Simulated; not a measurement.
input.yaml

```yaml
crystal:
  lattice:
    - [0.0, 1.7660958002, 1.7660958002]
    - [1.7660958002, 0.0, 1.7660958002]
    - [1.7660958002, 1.7660958002, 0.0]
  atoms:
    - { symbol: Cr, position: [0.0, 0.0, 0.0] }
hamiltonian:
  xc: pbesol
  pseudopotentials:
    kind: paw
    paw:
      Cr: "pseudopotentials/Cr.paw"
basis:
  ecutwfc: 420
  fft_grid_basis: typed
kpoints:
  mp_grid: { grid: [25, 25, 25], shift: [0, 0, 0] }
magnetization:
  spin_polarized: false
scf:
  occupations: { method: fermi_dirac, width: 0.1 }
output:
  stress: true
```

and its output:

```
Warning: the record states the generating functional pbe (its physics header spells it `PBE`), which answers neither for hamiltonian.xc's functional nor for the pbesol family's — results may be inconsistent (PPs are generated against a specific XC)
Engine: dft, aarch64-unknown-linux-gnu
Pseudopotentials: kind: paw
Pseudopotential: Cr, paw, valence charge 14, recommended cutoff 420 eV (normal) 
Functional definition: PBEsol
  exchange = pbesol_x
  correlation = pbesol_c
Crystal: 1 atoms, lattice volume = 11.017 Å³
Basis set: ecut = 420 eV, 181 PW (Γ)
Bands: 11, of which v1, the nominal top of the filled ones, is band 7 counted from 1 (6 counted from 0)
Symmetry: 48 space group operations
Space group: Fm-3m (ITA 225), of the structure as read, at distance tolerance 2.2e-5 Å
k-points: 455 of 15625
Non-local potential: Cr, projectors of the file, l = 0: 3, l = 1: 2, l = 2: 3, l = 3: 1
PAW form: soft (Blöchl's): semilocal exchange-correlation on the pseudo side does not see the compensation charge
PAW frozen core: Cr, regenerated for the run's functional, and the local potential with it (the file was generated under x = pbe(κ = 0.804, μ = 0.2195149727645171), c = pbe(β = 0.06672455060314922))
PAW one-centre angular grid: Cr, 590 points (default); XC on 64 Gauss nodes
Initial density: superposition of atomic densities (neutral atoms: chi_scale 0, normalization atom), corrected by the library's trained network
Initial wavefunctions: pseudopotential atomic-orbital guess
Functional: x = pbesol(κ = 0.804, μ = 0.12345679012345678), c = pbesol(β = 0.046)
SCF iter   1: F=—  HF=-3348.796543 eV  |F-HF|=—  |Δ(HF+E_count)|=         —  Δρ=8.79e-3  dr2=3.22e-3  ethr=1.77e-3  ⟨swp⟩=4.0  Hψ=24951  notcnv=0
SCF iter   2: F=—  HF=-3348.796011 eV  |F-HF|=—  |Δ(HF+E_count)|=   5.32e-4  Δρ=4.32e-3  dr2=1.31e-3  ethr=2.30e-5  ⟨swp⟩=2.9  Hψ=13409  notcnv=0
SCF iter   3: F=—  HF=-3348.795723 eV  |F-HF|=—  |Δ(HF+E_count)|=   2.88e-4  Δρ=2.04e-3  dr2=9.76e-5  ethr=9.35e-6  ⟨swp⟩=2.5  Hψ=7158  notcnv=0
SCF iter   4: F=—  HF=-3348.795746 eV  |F-HF|=—  |Δ(HF+E_count)|=   2.24e-5  Δρ=2.85e-4  dr2=2.34e-6  ethr=6.97e-7  ⟨swp⟩=1.3  Hψ=5495  notcnv=0
iter 5 did not close the SCF: its close was put off for the readings that it lacked (scf_convergence_deferred on its scf_iter line)
SCF iter   5: F=-3348.795746 eV  HF=-3348.795746 eV  |F-HF|=2.51e-9  |Δ(HF+E_count)|=   6.11e-7  Δρ=1.33e-5  dr2=3.27e-9  ethr=1.67e-8  ⟨swp⟩=2.7  Hψ=8328  notcnv=0
SCF iter   6: F=-3348.795746 eV  HF=-3348.795746 eV  |F-HF|=7.73e-12  |Δ(HF+E_count)|=   2.65e-9  Δρ=1.75e-6  dr2=4.86e-11  ethr=2.34e-11  ⟨swp⟩=2.0  Hψ=13004  notcnv=0
SCF 1 converged in 6 iterations: F = -3348.795746 eV  dr2 = 4.86e-11
SCF converged after 6 iterations
Free energy (F): -3348.795746 eV
Harris-Foulkes:  -3348.795746 eV  (|F-HF|=7.73e-12)
Internal energy: -3348.742753 eV  (E = F + TS)
E sigma→0 (E₀):  -3348.769250 eV
Entropy (-TS):   -0.052993 eV (-52.993 meV/atom)
Fermi energy:    20.114872 eV
--- Per-component energies (eV) ---
  E_band       = -128.505417
  E_kinetic    = 345.586933
  E_local      = -1136.694813  (includes V_loc(G=0)·N_el)
  E_nonlocal   = 81.172181
  E_hartree    = 500.274994
  E_xc         = -139.716446
  E_vxc        = -179.061799  (∫ρ·V_xc dr)
  E_paw        = -1167.802530  (= ΣΔE_a)
  E_vpaw       = -240.058184  (= ΣTr[D̂ρ^β])
  E_aug_tail   = 0.000346  (compensation charges beyond the density's cutoff)
  E_ewald      = -1831.723417
  E_core_change = 0.160000  (= ΣΔE_core)
  E_smearing   = -0.052993  (= −TS)
  E_closure    = 0.000000  (closes the sum)
  Σ components = -3348.795746   (vs F -3348.795746, Δ=0.00e0)
--- Stress (GPa, compression-positive) ---
       11.363580       0.000000       0.000000
       -0.000000      11.363580      -0.000000
        0.000000      -0.000000      11.363580
  P = ⅓ Tr σ = 11.3636 GPa (113.636 kbar)
```

Time and hardware: the PBEsol equation of state behind this took 2.3 s on 2 threads (processor not recorded). The program was a development build.
